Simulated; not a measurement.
The system is PdAu.

```
Pd Au
1.0
     0.00000    2.43460    2.43460
     2.43460    0.00000    2.43460
     2.43460    2.43460    0.00000
Pd Au
1 1
Cartesian
  0.0000 0.0000 0.0000
  2.4346 2.4346 2.4346
```

The cell was built by a generator and needn't be a form met in nature.

| Item | Value |
| --- | --- |
| Program | unnamed code |
| Task | relaxation of cell and atoms |
| Functional | BLYP |
| Potentials or basis | built-in PAW |
| Cutoff | 420 eV (not typed: the program's choice for these potentials) |
| k mesh | 9 × 9 × 9 |
| Occupations | fermi-dirac, width 0.05 eV |
| Spin | no spin polarisation |

At the start: volume 14.43 Å³/atom.

**Question.** How do energy, volume and symmetry change on relaxing?

**Answer.** It ends after 10 steps and the volume is 20.65 Å³/atom (+43.1 %); space group Fm-3m (No. 225, to 0.05 Å).

The path:
| step | energy change (eV) | largest force (eV/Å) | volume (Å³) |
| --- | --- | --- | --- |
| 1 | 0.0000 | 0.0000 | 28.86 |
| 2 | -1.5919 | 0.0000 | 33.29 |
| 3 | -2.1359 | 0.0000 | 37.21 |
| 4 | -2.2346 | 0.0000 | 39.51 |
| 5 | -2.2410 | 0.0000 | 40.40 |
| 6 | -2.2411 | 0.0000 | 40.33 |
| 7 | -2.2813 | 0.0000 | 40.33 |
| 8 | -2.2874 | 0.0000 | 41.07 |
| 9 | -2.2878 | 0.0000 | 41.31 |
| 10 | -2.2880 | 0.0000 | 41.31 |

Final structure:
```xyz
2
Lattice="0.0000 2.7437 2.7437 2.7437 0.0000 2.7437 2.7437 2.7437 0.0000" Properties=species:S:1:pos:R:3 pbc="T T T"
Pd    0.0000    0.0000    0.0000
Au    2.7437    2.7437    2.7437
```

Caveat: the volume moved by over 15 %; the plane-wave basis is chosen anew once the cell has moved, so the energies of steps on either side of that aren't comparable; the PAW data sets come from PBE, with cores solved anew for the run's functional, which leaves a small shift of forces and pressure.

Timing: the BLYP cell relaxation behind this (2 atoms in its input) took 7.2 s of wall time on 2 threads of Arm Neoverse V2, with a peak memory of 0.34 GiB. Launch command: `dft run input.yaml --threads 2 --pin off --max-ram 5632MiB --backend cpu --events-out ev --progress --plain --runs-dir out`. The host was shared, so the time is rough. The program was a development build.
